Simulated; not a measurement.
Level of theory: DFT PBE, scalar-relativistic, plane waves, PAW. Settings: cutoff 420 eV, Γ-centred meshes spaced at most about 0.3 Å⁻¹, and about 0.25 Å⁻¹ or finer for metals (2π included), Gaussian smearing. No spin polarisation.

These are static total energies at zero pressure.

**Question.** Which of these relaxed structures of Y₂F₃ is the lowest in energy?
1.

```xyz
10
Lattice="5.5096 0.0000 0.0000 0.0000 5.5096 0.0000 0.0000 0.0000 5.5096" Properties=species:S:1:pos:R:3 pbc="T T T"
Y     4.1322    4.1322    4.1322
Y     4.1322    1.3774    1.3774
Y     1.3774    1.3774    4.1322
Y     1.3774    4.1322    1.3774
F     0.0000    2.7548    2.7548
F     2.7548    2.7548    0.0000
F     0.0000    2.7548    0.0000
F     2.7548    0.0000    2.7548
F     2.7548    0.0000    0.0000
F     0.0000    0.0000    2.7548
```

2.

```xyz
10
Lattice="5.5995 0.0000 0.0000 0.0000 5.5995 0.0000 0.0000 0.0000 5.2440" Properties=species:S:1:pos:R:3 pbc="T T T"
Y     4.0699    1.5296    0.0000
Y     1.5296    4.0699    0.0000
Y     1.5296    1.5296    2.6220
Y     4.0699    4.0699    2.6220
F     2.7998    0.0000    3.9330
F     2.7998    0.0000    1.3110
F     0.0000    2.7998    3.9330
F     0.0000    2.7998    1.3110
F     0.0000    0.0000    3.9330
F     0.0000    0.0000    1.3110
```

3.

```xyz
10
Lattice="6.3237 0.0000 0.0000 -3.1618 5.4765 0.0000 0.0000 0.0000 5.5328" Properties=species:S:1:pos:R:3 pbc="T T T"
Y     3.1618    1.8255    1.3832
Y     0.0000    3.6510    4.1496
Y     0.0000    0.0000    1.3832
Y     0.0000    0.0000    4.1496
F     3.1618    0.0000    0.0000
F     1.5809    2.7382    0.0000
F    -1.5809    2.7382    0.0000
F     3.1618    0.0000    2.7664
F     1.5809    2.7382    2.7664
F    -1.5809    2.7382    2.7664
```

**Answer.** 2. The next of these, cell 1, lies 74 meV/atom higher. Forms: cell 2 P4_2/mcm; cell 1 Pn-3m; cell 3 P6_3/mmc. Counting F atoms around Y (those within 1.25 times the shortest such distance or 1.15 times the sum of covalent radii, 1.27 where that leaves under three; the shortest distance is added where it exceeds 1.18 times the sum of covalent radii; a slash parts the counts of unlike sites): cell 2 has Y 6; cell 1 has Y 6; cell 3 has Y 6/12 from 3.5 Å. All come from invented guesses.

Cells relaxed within their symmetry can be saddle points. Some candidate types were left out of the draw beforehand, so a known form may be missing.
